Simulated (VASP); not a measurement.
# Si8H in VASP: relaxation of the atoms with LDA

Aim: the relaxation of the atoms of Si8H with LDA.

Program: VASP 6.6.1. These are calculated values, not measurements. Logs are shortened: lines on timing, memory, paths and dates and some standing lists are left out, and cuts for length are marked.

## Step 1: Starting point

The cell holds a slab with vacuum, 27 atoms: a = 6.617 Å, b = 6.617 Å, c = 33.279 Å, α = 90.00°, β = 90.00°, γ = 120.00°.

The cell was built by a generator and needn't be a form met in nature.

## Step 2: Relaxation of the atoms, LDA

INCAR

```
PREC = Accurate ; ENCUT = 520
EDIFF = 1E-7 ; ISMEAR = 0
SIGMA = 0.05 ; LREAL = False
LASPH = True ; NELM = 120
ALGO = Normal ; ISIF = 2
LWAVE = False ; LCHARG = False
LDIPOL = True ; IDIPOL = 3
DIPOL = 0.5 0.5 0.501 ; IBRION = 2
NSW = 90 ; EDIFFG = -0.02
KPAR = 8
```

KPOINTS

```
Automatic mesh
0
Gamma
  6 6 1
```

POSCAR

```
Si8H
1.0
    0.0000000000      6.6173210300      0.0000000000
   -5.7307680900     -3.3086605700      0.0000000000
    0.0000000000      0.0000000000     33.2793400800
Si H
24 3
Direct
    0.6666670000      0.3333330000      0.3702181100
    0.3333330000      0.6666670000      0.3702181100
    0.0000000000      0.0000000000      0.3702181100
    0.3333330000      0.3333330000      0.3936519400
    0.0000000000      0.6666670000      0.3936519400
    0.6666670000      0.0000000000      0.3936519400
    0.6666670000      0.0000000000      0.4639534200
    0.3333330000      0.3333330000      0.4639534200
    0.0000000000      0.6666670000      0.4639534200
    0.3333330000      0.0000000000      0.4873872500
    0.0000000000      0.3333330000      0.4873872500
    0.6666670000      0.6666670000      0.4873872500
    0.6666670000      0.6666670000      0.5576887400
    0.3333330000      0.0000000000      0.5576887400
    0.0000000000      0.3333330000      0.5576887400
    0.3333330000      0.6666670000      0.5811225700
    0.0000000000      0.0000000000      0.5811225700
    0.6666670000      0.3333330000      0.5811225700
    0.6666670000      0.3333330000      0.6514210700
    0.3333330000      0.6666670000      0.6514210700
    0.0000000000      0.0000000000      0.6514210700
    0.3333330000      0.3333330000      0.6748549000
    0.0000000000      0.6666670000      0.6748549000
    0.6666670000      0.0000000000      0.6748549000
    0.6666670000      0.3333330000      0.3251451000
    0.3333330000      0.6666670000      0.3251451000
    0.0000000000      0.0000000000      0.3251451000
```

Potentials or basis: VASP PAW LDA potentials, release 64 (Si, H).

Launch:

```bash
$ cat potpaw_LDA.64/Si/POTCAR potpaw_LDA.64/H/POTCAR > POTCAR
$ mpirun -np 8 vasp_std > vasp.out
```

OUTCAR:

```text
PREC = Accurate
   ENCUT = 520
   EDIFF = 1E-7
   ISMEAR = 0
   LREAL = False
   LASPH = True
   NELM = 120
   ISIF = 2
   IBRION = 2
   NSW = 90
   EDIFFG = -0.02

 ion  position               nearest neighbor table
   1  0.667  0.333  0.370-  25 1.50   6 2.34   5 2.34   4 2.34
   2  0.333  0.667  0.370-  26 1.50   5 2.34   6 2.34   4 2.34
   3  0.000  0.000  0.370-  27 1.50   4 2.34   6 2.34   5 2.34
   4  0.333  0.333  0.394-   3 2.34   1 2.34   2 2.34   8 2.34
   5  0.000  0.667  0.394-   2 2.34   3 2.34   1 2.34   9 2.34
   6  0.667  0.000  0.394-   3 2.34   1 2.34   2 2.34   7 2.34
[... 13 lines left out ...]
  20  0.333  0.667  0.651-  16 2.34  23 2.34  24 2.34  22 2.34
  21  0.000  0.000  0.651-  17 2.34  22 2.34  24 2.34  23 2.34
  22  0.333  0.333  0.675-  21 2.34  19 2.34  20 2.34
  23  0.000  0.667  0.675-  20 2.34  21 2.34  19 2.34
  24  0.667  0.000  0.675-  21 2.34  19 2.34  20 2.34
  25  0.667  0.333  0.325-   1 1.50
  26  0.333  0.667  0.325-   2 1.50
  27  0.000  0.000  0.325-   3 1.50

  LATTYP: Found a hexagonal cell.
 ALAT       =     6.6173210300
 C/A-ratio  =     5.0291258244

  Lattice vectors:

 A1 = (   0.0000000000,   6.6173210300,   0.0000000000)
 A2 = (  -5.7307680900,  -3.3086605700,   0.0000000000)
 A3 = (   0.0000000000,   0.0000000000,  33.2793400800)

Analysis of symmetry for initial positions (statically):
=====================================================================
 Subroutine PRICEL returns following result:

  LATTYP: Found a hexagonal cell.
 ALAT       =     3.8205082371
 C/A-ratio  =     8.7107102026

  Lattice vectors:

 A1 = (   1.9102598505,  -3.3086538793,   0.0000000000)
 A2 = (   1.9102541197,   3.3086572247,   0.0000000000)
 A3 = (   0.0000000000,   0.0000000000,  33.2793400800)

   3 primitive cells build up your supercell.

 Routine SETGRP: Setting up the symmetry group for a
 hexagonal supercell.

 Subroutine GETGRP returns: Found  6 space group operations
 (whereof  6 operations were pure point group operations)
 out of a pool of 24 trial point group operations.

The static configuration has the point symmetry C_3v.

Analysis of symmetry for dynamics (positions and initial velocities):
=====================================================================
 Subroutine PRICEL returns following result:

  LATTYP: Found a hexagonal cell.
 ALAT       =     3.8205082371
 C/A-ratio  =     8.7107102026

  Lattice vectors:

 A1 = (   1.9102598505,  -3.3086538793,   0.0000000000)
 A2 = (   1.9102541197,   3.3086572247,   0.0000000000)
 A3 = (   0.0000000000,   0.0000000000,  33.2793400800)

   3 primitive cells build up your supercell.

 Routine SETGRP: Setting up the symmetry group for a
 hexagonal supercell.

 Subroutine GETGRP returns: Found  6 space group operations
 (whereof  6 operations were pure point group operations)
 out of a pool of 24 trial point group operations.

The dynamic configuration has the point symmetry C_3v.

 Subroutine INISYM returns: Found  6 space group operations
 (whereof  6 operations are pure point group operations),
 and found     3 'primitive' translations

----------------------------------------------------------------------------------------

                                     Primitive cell

  volume of cell :     420.6763

  direct lattice vectors                    reciprocal lattice vectors
     1.910259851 -3.308653879  0.000000000     0.261745020 -0.151118556  0.000000000
     1.910254120  3.308657225  0.000000000     0.261744755  0.151119010  0.000000000
     0.000000000  0.000000000 33.279340080     0.000000000  0.000000000  0.030048673

  length of vectors
     3.820508237  3.820508269 33.279340080     0.302237115  0.302237112  0.030048673

  position of ions in fractional coordinates (direct lattice)
     1.000000000  0.000003000  0.370218110
     0.333333000  0.666669000  0.393651940
     0.333333000  0.666669000  0.463953420
     0.666667000  0.333334000  0.487387250
     0.666667000  0.333334000  0.557688740
     1.000000000  0.000003000  0.581122570
     1.000000000  0.000003000  0.651421070
     0.333333000  0.666669000  0.674854900
     1.000000000  0.000003000  0.325145100

  ion indices of the primitive-cell ions
   primitive index   ion index
                 1           1
                 2           6
                 3           7
                 4          11
                 5          15
                 6          18
                 7          19
                 8          24
                 9          25

----------------------------------------------------------------------------------------

 KPOINTS: Automatic mesh

Automatic generation of k-mesh.
 Grid dimensions read from file:
 generate k-points for:    6    6    1

 Generating k-lattice:

  Cartesian coordinates                     Fractional coordinates (reciprocal lattice)
    -0.014541390  0.025186426  0.000000000     0.166666667  0.000000000  0.000000000
    -0.029082780  0.000000000  0.000000000     0.000000000  0.166666667  0.000000000
     0.000000000  0.000000000  0.030048673     0.000000000  0.000000000  1.000000000

  Length of vectors
     0.029082780  0.029082780  0.030048673

  Shift w.r.t. Gamma in fractional coordinates (k-lattice)
     0.000000000  0.000000000  0.000000000

 Subroutine IBZKPT returns following result:
 ===========================================

 Found      7 irreducible k-points:

 Following reciprocal coordinates:
            Coordinates               Weight
  0.000000  0.000000  0.000000      1.000000
  0.166667 -0.000000  0.000000      6.000000
  0.333333  0.000000  0.000000      6.000000
  0.500000  0.000000  0.000000      3.000000
  0.166667  0.166667  0.000000      6.000000
  0.333333  0.166667  0.000000     12.000000
  0.333333  0.333333  0.000000      2.000000
   k-points           NKPTS =      7   k-points in BZ     NKDIM =      7   number of bands    NBANDS=     63
   number of dos      NEDOS =    301   number of ions     NIONS =     27
   total plane-waves  NPLWV = 625000
   dimension x,y,z NGX =    50 NGY =   50 NGZ =  250
   dimension x,y,z NGXF=   100 NGYF=  100 NGZF=  500
   ions per type =              24   3
   NGX,Y,Z   is equivalent  to a cutoff of  12.56, 12.56, 12.49 a.u.
   NGXF,Y,Z  is equivalent  to a cutoff of  25.12, 25.12, 24.98 a.u.
 SYSTEM =  unknown system
   PREC   = accura    normal or accurate (medium, high low for compatibility)
   ISTART =      0    job   : 0-new  1-cont  2-samecut
   ICHARG =      2    charge: 1-file 2-atom 10-const
   ISPIN  =      1    spin polarized calculation?
   LNONCOLLINEAR =      F non collinear calculations
   LSORBIT =      F    spin-orbit coupling
   LASPH  =      T    aspherical Exc in radial PAW
   ENCUT  =  520.0 eV  38.22 Ry    6.18 a.u.  12.30 12.30 61.88*2*pi/ulx,y,z
   NELM   =    120;   NELMIN=  2; NELMDL= -5     # of ELM steps
   EDIFF  = 0.1E-06   stopping-criterion for ELM
   LREAL  =      F    real-space projection
   EDIFFG = -.2E-01   stopping-criterion for IOM
   NSW    =     90    number of steps for IOM
   IBRION =      2    ionic relax: 0-MD 1-quasi-New 2-CG
   NFREE  =      1    steps in history (QN), initial steepest desc. (CG)
   ISIF   =      2    stress and relaxation
   ISYM   =      2    0-nonsym 1-usesym 2-fastsym
   POTIM  = 0.5000    time-step for ionic-motion
   TEBEG  =    0.0;   TEEND  =   0.0 temperature during run
   PSTRESS=    0.0 pullay stress
   NELECT =      99.0000    total number of electrons
   NUPDOWN=      -1.0000    fix difference up-down
   EMIN   =  10.00;   EMAX   =-10.00  energy-range for DOS
   EFERMI =   0.00;   METHOD = LEGACY
   ISMEAR =     0;   SIGMA  =   0.05  broadening in eV -4-tet -1-fermi 0-gaus
   EFERMI_NEDOS =   21; number of points for ismear=-14 and -15
   IALGO  =     38    algorithm
   IMIX   =      4    mixing-type and parameters
     AMIX     =   0.40;   BMIX     =  1.00
     AMIX_MAG =   1.60;   BMIX_MAG =  1.00
  volume/ion in A,a.u.               =      46.74       315.43
  Fermi-wavevector in a.u.,A,eV,Ry     =   0.700804  1.324328  6.682181  0.491126
  Thomas-Fermi vector in A             =   1.785058
   LORBIT       =      0    0 simple, 1 ext, 2 COOP (PROOUT), +10 PAW based schemes
   GGA     = CA    functional components
   LHFCALC =     F    Hartree Fock is set to
   AEXX    =    0.0000 exact exchange contribution
   IVDW    =     0    specifies the selected vdW correction
   LEPSILON=     F    determine dielectric tensor
   LRPA    =     F    only Hartree local field effects (RPA)
 conjugate gradient relaxation of ions
 non-spin polarized calculation
 Gauss-broadening in eV      SIGMA  =   0.05
  energy-cutoff  :      520.00
  volume of cell :     1262.03
 maximum number of plane-waves:     34083
 NGX is ok and might be reduce to    50
   NGX = 25   NGY = 25   NGZ =123

 dipolmoment           0.000000      0.000000     -0.002183 electrons x Angstroem

--------------------------------------- Ionic step        1  -------------------------------------------

 number of electron      99.0000001 magnetization

 Free energy of the ion-electron system (eV)
  ---------------------------------------------------
  ext. energy  EPLUGINS =         0.00000000
  ---------------------------------------------------
  free energy    TOTEN  =      -148.49163995 eV

  energy without entropy =     -148.48056276  energy(sigma->0) =     -148.48610136

------------------------ aborting loop because EDIFF is reached ----------------------------------------

  FORCE on cell =-STRESS in cart. coord.  units (eV):
  Direction    XX          YY          ZZ          XY          YZ          ZX
  --------------------------------------------------------------------------------------
  -------------------------------------------------------------------------------------
  Total       -1.4532592     -1.4532592     -2.3660741     -0.0000000      0.0000000      0.0000000
  in kB       -1.8449471     -1.8449472     -3.0037873     -0.0000000      0.0000000      0.0000000
  external PRESSURE =      -2.2312272 kB  Pullay stress =       0.0000000 kB
[... 164 lines left out ...]
  FREE ENERGIE OF THE ION-ELECTRON SYSTEM (eV)
  ---------------------------------------------------
  free  energy   TOTEN  =      -148.6342609067 eV

  energy  without entropy=     -148.6267315202  energy(sigma->0) =     -148.63049621

[... ionic steps 4 to 15 ...]

--------------------------------------- Ionic step       16  -------------------------------------------

 number of electron      99.0000000 magnetization

------------------------ aborting loop because EDIFF is reached ----------------------------------------
[... 117 lines left out ...]
--------------------------------------- Ionic step       18  -------------------------------------------

 number of electron      99.0000001 magnetization

 dipolmoment           0.000000      0.000000      0.048208 electrons x Angstroem

 Free energy of the ion-electron system (eV)
  ---------------------------------------------------
  ext. energy  EPLUGINS =         0.00000000
  ---------------------------------------------------
  free energy    TOTEN  =      -148.69870887 eV

  energy without entropy =     -148.69364040  energy(sigma->0) =     -148.69617463

 E-fermi :  -0.5665     XC(G=0):  -4.1392

 val. band max:       -0.6475160367   @ k =   0.3333   0.3333   0.0000
 cond. band min:      -0.5256253736   @ k =   0.3333   0.0000   0.0000
 fundamental gap:      0.1218906631
 Fermi energy:        -0.5664622802

 k-point     1 :       0.0000    0.0000    0.0000
  band No.  band energies     occupation
      1     -12.6951      2.00000
      2     -12.2593      2.00000
      3     -11.5440      2.00000
      4     -10.7704      2.00000
      5      -9.5212      2.00000
      6      -9.5211      2.00000
[... 437 lines left out ...]
     60       1.2293      0.00000
     61       1.4746      0.00000
 [bands above 61 left out]

------------------------ aborting loop because EDIFF is reached ----------------------------------------

 vacuum level on the upper side and lower side of the slab       (xc-potential included)         0.008        -0.221

  FORCE on cell =-STRESS in cart. coord.  units (eV):
  Direction    XX          YY          ZZ          XY          YZ          ZX
  --------------------------------------------------------------------------------------
  -------------------------------------------------------------------------------------
  Total        1.8049558      1.8049558     -0.0773270      0.0000000      0.0000000      0.0000000
  in kB        2.2914343      2.2914344     -0.0981684      0.0000000      0.0000000      0.0000000
  external PRESSURE =       1.4949001 kB  Pullay stress =       0.0000000 kB
[... 42 lines left out ...]
  FREE ENERGIE OF THE ION-ELECTRON SYSTEM (eV)
  ---------------------------------------------------
  free  energy   TOTEN  =      -148.6987088675 eV

  energy  without entropy=     -148.6936403963  energy(sigma->0) =     -148.69617463

 reached required accuracy - stopping structural energy minimisation

 vacuum level on the upper side and lower side of the slab         4.067         3.835
```

It took 75 min on 8 MPI ranks of Intel Xeon Platinum 8259CL at 2.50GHz (Skylake/Cascade Lake), shared host; peak memory 1.2 GiB.

Results:

| Quantity | Value |
| --- | --- |
| Free energy | -148.6987 eV |
| Energy gained by relaxing | 7.7 meV/atom |
| Ionic steps | 18 |
| Largest force after relaxing | 0.004 eV/Å |
| Band gap on the k mesh | none (metal or under the smearing width) |

Forces in eV/Å, atoms in the order of the input:
```
Si   0.000  0.000 -0.002
Si   0.000  0.000 -0.002
Si   0.000  0.000 -0.002
Si   0.000  0.000  0.002
Si   0.000  0.000  0.002
Si   0.000  0.000  0.002
Si   0.000  0.000 -0.003
Si   0.000  0.000 -0.003
Si   0.000  0.000 -0.003
Si   0.000  0.000 -0.002
Si   0.000  0.000 -0.002
Si   0.000  0.000 -0.002
Si   0.000  0.000  0.004
Si   0.000  0.000  0.004
Si   0.000  0.000  0.004
Si   0.000  0.000 -0.001
Si   0.000  0.000 -0.001
Si   0.000  0.000 -0.001
Si   0.000  0.000 -0.001
Si   0.000  0.000 -0.001
Si   0.000  0.000 -0.001
Si   0.000  0.000  0.001
Si   0.000  0.000  0.001
Si   0.000  0.000  0.001
H    0.000  0.000  0.001
H    0.000  0.000  0.001
H    0.000  0.000  0.001
```

The path:
```
step  energy change (eV)  largest force (eV/Å)  pressure (GPa)
   1              0.0000                0.8046           -0.22
   2             -0.1312                0.4274           -0.19
   3             -0.1426                0.3315           -0.17
   4             -0.1765                0.1858           -0.09
   5             -0.1770                0.2389           -0.08
   6             -0.1923                0.0930           -0.05
   7             -0.1928                0.1007           -0.04
   8             -0.1968                0.0680           -0.02
   9             -0.1985                0.0961            0.00
  10             -0.2017                0.0621            0.02
  11             -0.2026                0.0686            0.04
  12             -0.2042                0.0453            0.06
  13             -0.2044                0.0599            0.07
  14             -0.2056                0.0683            0.10
  15             -0.2056                0.0751            0.10
  16             -0.2066                0.0406            0.13
  17             -0.2066                0.0428            0.13
  18             -0.2071                0.0036            0.15
```

Final structure:
```
Si H
1.0
     0.00000    6.61732    0.00000
    -5.73077   -3.30866    0.00000
     0.00000    0.00000   33.27934
Si H
24 3
Direct
  0.66667 0.33333 0.37144
  0.33333 0.66667 0.37144
  0.00000 0.00000 0.37144
  0.33333 0.33333 0.39409
  0.00000 0.66667 0.39409
  0.66667 0.00000 0.39409
  0.66667 0.00000 0.46431
  0.33333 0.33333 0.46431
  0.00000 0.66667 0.46431
  0.33333 0.00000 0.48773
  0.00000 0.33333 0.48773
  0.66667 0.66667 0.48773
  0.66667 0.66667 0.55823
  0.33333 0.00000 0.55823
  0.00000 0.33333 0.55823
  0.33333 0.66667 0.58121
  0.00000 0.00000 0.58121
  0.66667 0.33333 0.58121
  0.66667 0.33333 0.65201
  0.33333 0.66667 0.65201
  0.00000 0.00000 0.65201
  0.33333 0.33333 0.67023
  0.00000 0.66667 0.67023
  0.66667 0.00000 0.67023
  0.66667 0.33333 0.32619
  0.33333 0.66667 0.32619
  0.00000 0.00000 0.32619
```
